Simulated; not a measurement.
Structure: SrCl2 built on the 3R-MoS2 prototype, at its r2SCAN+rVV10 minimum. The symmetry is R3m (No. 160, trigonal); conventional cell a = 4.171 Å, c = 18.405 Å, 30.82 Å³ an atom. Sr has 6 Cl at 2.92 Å; Cl has 3 Sr at 2.92 Å.

4 runs of the program on this cell differ in the functional (and in the settings that go with it). Levels are in eV from each run's valence top; v1 is the last filled band, c1 the first empty one.

Run A, mean stress +0.8 GPa (compression positive):

| point | v2 | v1 | c1 | c2 |
| --- | --- | --- | --- | --- |
| Γ | -1.14 | 0.00 | 5.57 | 7.70 |
| T | -0.97 | -0.97 | 6.37 | 7.30 |
| H₂ | -1.27 | -0.52 | 6.14 | 8.07 |

Run B, mean stress -2.0 GPa (compression positive):

| point | v2 | v1 | c1 | c2 |
| --- | --- | --- | --- | --- |
| Γ | -1.09 | 0.00 | 3.91 | 6.00 |
| T | -0.94 | -0.94 | 4.73 | 5.62 |
| H₂ | -1.22 | -0.51 | 4.54 | 6.37 |

Run C, mean stress +0.5 GPa (compression positive):

| point | v2 | v1 | c1 | c2 |
| --- | --- | --- | --- | --- |
| Γ | -1.17 | 0.00 | 7.22 | 9.51 |
| T | -1.00 | -1.00 | 8.03 | 9.09 |
| H₂ | -1.31 | -0.55 | 7.85 | 9.88 |

Run D, mean stress +0.7 GPa (compression positive):

| point | v2 | v1 | c1 | c2 |
| --- | --- | --- | --- | --- |
| Γ | -1.14 | 0.00 | 6.29 | 8.47 |
| T | -0.98 | -0.98 | 7.10 | 8.06 |
| H₂ | -1.28 | -0.53 | 6.89 | 8.84 |

Q: Match the runs to LDA, HSE06, DDH-PBE0, PBE0.

A: A is HSE06, B is LDA, C is DDH-PBE0, D is PBE0. In order of the gap: LDA 3.91, HSE06 5.57, PBE0 6.29, DDH-PBE0 7.22 eV.

The calculation is spin-unpolarised, and the structure need not be a phase that has been made.

The program warns that its thresholds are loose for a hybrid's stress.

Run times: 8 timed runs behind this (inputs of 3 atoms) needed 5 s to 3.1 min of wall time each (median 32 s), on 2 threads of Intel Xeon Platinum 8488C (Sapphire Rapids). Of these: PBE band structure, 5 s; LDA single point, 13 s; r2SCAN+rVV10 relaxation, 39 s; HSE06 single point, 2.5 min; PBE0 single point, 3.1 min. Each time covers all that its run computed. The hosts were shared, so the times are rough. The program was a development build.
